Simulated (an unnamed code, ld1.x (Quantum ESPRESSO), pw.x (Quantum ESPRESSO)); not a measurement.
# calcium (Ca): does the PAW potential hold in the solid?

```json
{
 "Element": "Ca",
 "Generator": "ld1.x (Quantum ESPRESSO) 7.5",
 "Type": "PAW",
 "Functional": "PBE",
 "Relativity": "scalar-relativistic",
 "Frozen core": "[Ne]",
 "Valence charge": "10",
 "Reference configuration": "3s2 3p6 3d0 4s2 4p0",
 "Partial waves": "3s (bound): rcut 2.00, rcutus 2.35 bohr; 4s (bound): rcut 2.00, rcutus 2.35 bohr; 3p (bound): rcut 1.75, rcutus 1.85 bohr; 4p (bound, empty): rcut 1.75, rcutus 1.85 bohr; 3d (bound, empty): rcut 2.45, rcutus 3.25 bohr; 3d channel at 1.1 Ry: rcut 2.45, rcutus 3.25 bohr",
 "Local potential": "all-electron potential smoothed inside 1.45 bohr (lloc = -2)",
 "Core correction": "none",
 "Augmentation charge": "BESSEL, radius 1.75 bohr"
}
```

Atomic tests: cutoffs needed: 25 Ry and 40 Ry (the cutoffs (Ry, on a coarse ladder) from which the occupation-weighted sum of valence levels, in a spherical-Bessel basis at the reference potential, stays within 10 and 1 mRy of its value at 400 Ry); ghost test: no extra level below or beside the all-electron valence levels (s, p, d, f tested) (spherical-Bessel basis up to 400 Ry, 20 bohr box); configuration tests: test run stopped at test 6 of 7 (negative rho).

Crystal test: bcc Ca in pw.x 7.5, no spin, 11³ k-points, Fermi–Dirac smearing 0.01 Ry, cutoffs 50/400 Ry. The reference is all-electron LAPW (unnamed code) with the same functional, mesh and smearing; V0 and B0 come from Birch–Murnaghan fits to the pressures at five volumes. Errors are pseudo minus all-electron; Δ is the rms difference of the E(V) curves that follow from these fits, minima aligned, over ±6 % about the mean V0. Mesh and smearing are coarse, so the numbers serve the comparison and aren't converged zero-temperature values; the lattice is a test structure that the element need not adopt.

| V (Å³/atom) | P all-electron (GPa) | P pseudo (GPa) |
| --- | --- | --- |
| 40.073 | 0.96 | 0.91 |
| 41.127 | 0.46 | 0.42 |
| 42.182 | 0.00 | -0.03 |
| 43.237 | -0.40 | -0.43 |
| 44.291 | -0.77 | -0.80 |

All-electron: a0 = 4.386 Å (V0 = 42.19 Å³/atom), B0 = 17.2 GPa.

Pseudopotential: mean pressure error (GPa): -0.03; a0 (Å): 4.383; a0 error (%): -0.06; B0 error (%): -0.5; Δ (meV/atom): 0.3. Atomic configuration tests: test run stopped at test 6 of 7 (negative rho).

At the middle volume, how do free energy and pressure move when the wave cutoff is lowered (ecutrho held at 400 Ry)?

| cutoff (Ry) | shift of F (meV/atom) | shift of P (GPa) |
| --- | --- | --- |
| 22 | +163.7 | -3.10 |
| 30 | +40.9 | -0.22 |
| 40 | +5.6 | -0.18 |

The run at the middle volume (56 k-points, 15 iterations) took about 41 s on one core of a shared host (Neoverse-V1, 32 threads, 247 GiB, load 11).
